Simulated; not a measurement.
**How far is this Ga4Sb3As from the hull?**

These are results of DFT PBE, scalar-relativistic, plane waves, PAW, not measurements. Settings: cutoff 420 eV, Γ-centred meshes spaced at most about 0.3 Å⁻¹, and about 0.25 Å⁻¹ or finer for metals (2π included), Gaussian smearing. No spin polarisation.

Formation energies are uncorrected and refer to the elements' standard structures at the same level.

All energies are static (0 K, no zero-point motion). For metals, differences of a few meV/atom aren't resolved. These runs have no spin–orbit coupling, which can matter for Sb. The reference form of As is held partly by dispersion forces, which this level lacks.

The competitors are the elements and 5 reference phases of this chemical system (from databases or known types: Ga2SbAs, GaAs, GaSb, GaSb3, SbAs), relaxed at the same level; other known phases may be missing.

The candidate was reached from: Sb and As ordered on zinc blende sites.

```cif
data_structure
_symmetry_space_group_name_H-M 'P-4m2'
_symmetry_Int_Tables_number 115
_cell_length_a 4.3146
_cell_length_b 4.3146
_cell_length_c 12.1934
_cell_angle_alpha 90.000
_cell_angle_beta 90.000
_cell_angle_gamma 90.000
_cell_volume 226.99
loop_
_atom_site_label
_atom_site_type_symbol
_atom_site_symmetry_multiplicity
_atom_site_Wyckoff_symbol
_atom_site_fract_x
_atom_site_fract_y
_atom_site_fract_z
_atom_site_occupancy
Ga1 Ga 2 g 0.50000 0.00000 0.62927 1
Ga2 Ga 2 g 0.00000 0.50000 0.88740 1
Sb1 Sb 2 f 0.50000 0.50000 0.24181 1
Sb2 Sb 1 d 0.00000 0.00000 0.50000 1
As1 As 1 a 0.00000 0.00000 0.00000 1
```

The lowest competing mixture at this composition:

```tsv
phase	space group	source	share of atoms	ΔE_f (eV/atom)
GaAs	F-43m (No. 216)	COD	0.2500	-0.352
GaSb	F-43m (No. 216)	Materials Project	0.7500	-0.166
```

Q: What are the hull's energy here, the candidate's formation energy and its margin?

A: The hull lies at -0.212 eV/atom, the weighted sum of the last column. The candidate has -0.192 eV/atom, which is 20 meV/atom above it (21 meV/atom from unrounded values). The candidate matches no cell in the subsets of the Crystallography Open Database and the Materials Project at hand. Such a margin is small enough for a metastable phase. Whether it is a true minimum wasn't tested by phonons.
